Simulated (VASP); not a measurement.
MgTe, 2 atoms in the cell. It takes space group Fm-3m (No. 225, cubic). The conventional cell has a = 5.846 Å, b = 5.846 Å, c = 5.846 Å, α = 90.00°, β = 90.00°, γ = 90.00°. Mg (site symmetry m-3m) is surrounded by 6 Te at 2.92 Å. Te (site symmetry m-3m) is surrounded by 6 Mg at 2.92 Å. The cell was built by a generator and needn't be a form met in nature. The cell isn't the ideal one: hydrostatic strain -1.8%.

- Program: VASP 6.6.1
- Task: single point
- Functional: PBE
- Potentials or basis: VASP PAW PBE potentials, release 64 (Mg, Te)
- Cutoff: 520 eV
- k mesh: 8 × 8 × 8
- Occupations: fermi-dirac, width 0.02 eV
- Spin: no spin polarisation
- Dipole correction: no
- Further INCAR settings: ALGO = Normal; EDIFF = 1e-06; NBANDS = 11

Potentials or basis: VASP PAW PBE potentials, release 64 (Mg, Te).

Command:

```sh
$ cat potpaw_PBE.64/Mg/POTCAR potpaw_PBE.64/Te/POTCAR > POTCAR
$ mpirun -np 1 vasp_std > vasp.out
```

Hardware: 1 thread of AMD EPYC 7571, with other jobs on the host.

Question: Estimate the wall time of this run.

Answer: It took 36 s on 1 thread of AMD EPYC 7571, on a shared host, peak memory 0.14 GiB. Counts: scf iterations 12, k points 29.
